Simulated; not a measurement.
Structures of AgI₃: which is lowest?

Plane-wave DFT with scalar-relativistic PAW potentials, cutoff 420 eV, Γ-centred meshes chosen by cell and gap, Gaussian smearing with energies taken to zero width. Every cell was relaxed (cell and atoms) in a run of its own, within the symmetry of its start. Functional: PBE.

Relaxed structures (starts from databases or built by putting these elements on another compound's sites):
A. P6_3/mmc, 8 atoms in the computed cell, a = 9.254 Å, c = 4.039 Å; sites (symmetry × multiplicity) Ag -6m2 × 2, I mm2 × 6; start: built
B. Pm-3n, 8 atoms in the computed cell, a = 6.432 Å; sites (symmetry × multiplicity) Ag m-3. × 2, I -4m.2 × 6; start: built
C. Fm-3m, 4 atoms in the computed cell, a = 8.053 Å; sites (symmetry × multiplicity) Ag m-3m × 4, I -43m × 8 + m-3m × 4; start: built

Rank them by energy. Could pressure change the order?

```tsv
structure	group	E − E(lowest) (meV/atom)	V (Å³/atom)	gap on mesh (eV)
A	P6_3/mmc	0.0	37.44	0.00
B	Pm-3n	150	33.27	0.00
C	Fm-3m	293	32.64	0.00
```

A is lowest, 150 meV/atom under B. B is denser by 4.17 Å³/atom, so pressure favours it: ΔE/ΔV, with ΔE in eV and 1 eV/Å³ = 160.2 GPa, gives about 6 GPa for equal enthalpy if both cells were rigid, a rough figure since the two compress differently. Other structures may lie lower than all of these, and vibrations aren't counted.

Spin-orbit coupling is left out, which matters for the bands of heavy elements.

Time and hardware: 3 timed runs behind this (PBE cell relaxation; inputs of 4 to 8 atoms) took 15 s to 3.7 min of wall time each, on one thread of Intel Xeon 6975P-C (Granite Rapids) or Intel Xeon Platinum 8488C (Sapphire Rapids). Launch command: `dft run input.yaml --threads 1 --pin off --max-ram 2560MiB --backend cpu --events-out ev --progress --plain --runs-dir out`. The hosts were shared with other jobs. The program was a development build.
